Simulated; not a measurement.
InSiN2: reading a single point

```
In Si N
1.0
     5.80104   -0.09989   -0.05919
    -0.12392    6.89659    0.03490
    -0.05719    0.02718    5.63355
In Si N
4 4 8
Direct
  0.06996 0.63125 0.98522
  0.92366 0.37091 0.49655
  0.42072 0.12934 0.50060
  0.57047 0.87540 0.99409
  0.06739 0.13002 0.00190
  0.92861 0.86900 0.49795
  0.43113 0.62954 0.50118
  0.57362 0.36558 0.99458
  0.05479 0.07454 0.34856
  0.95547 0.91715 0.84985
  0.44483 0.58544 0.84850
  0.56031 0.41666 0.35411
  0.09863 0.65607 0.41045
  0.89958 0.34910 0.90548
  0.39588 0.15142 0.90216
  0.60506 0.84625 0.40849
```

Level: PBE, no spin polarisation; 420 eV; 3×3×3 Γ-centred mesh; fermi-dirac occupations (width 0.1 eV); the program, fixed geometry.

Question: Is it stable against the elements?

Answer: -0.03 eV an atom against the elements' usual phases (free molecules for gases, crystals otherwise, with no correction for O₂ or N₂), too near zero to call. Relaxing would lower it.

Question: What happens at the Fermi level?

Answer: It is a metal, with about 4.9 states/eV a cell as the mean within 0.25 eV of the Fermi level, mostly In s (26 %), N p (26 %) and N s (16 %).

Question: Give the Bader charges.

Answer: Bader charges in e: In +1.12 to +1.16, Si +2.62 to +2.75, N -1.95 to -1.86. In the mean Si gives up most and N takes most.

Question: Which atom feels the largest force, and which way?

Answer: The largest is on N15 (and as large on other atoms): 2.57 eV/Å, components (-1.42, 1.60, 1.42). It makes 70° with the line to a nearest neighbour, Si8 at 1.84 Å.

Question: Is the cell too large or too small?

Answer: The pressure is -9.4 GPa (compression positive), so with the atoms held at these fractions the cell would first shrink; the forces are large, so a full relaxation may end otherwise. The principal stresses -14.1, -11.0, -3.1 GPa differ, so its shape would change too.

Origin: a cell with some sites substituted, so it need not be a known compound. Caveats: many states at the Fermi level without spin polarisation, so a magnetic state may lie lower; the k mesh is coarse if the cell is a metal; atoms or cell far from equilibrium.

Time and hardware: the run behind this (16 atoms in its input) took 91 s on 2 threads (processor not recorded). The program was a development build.
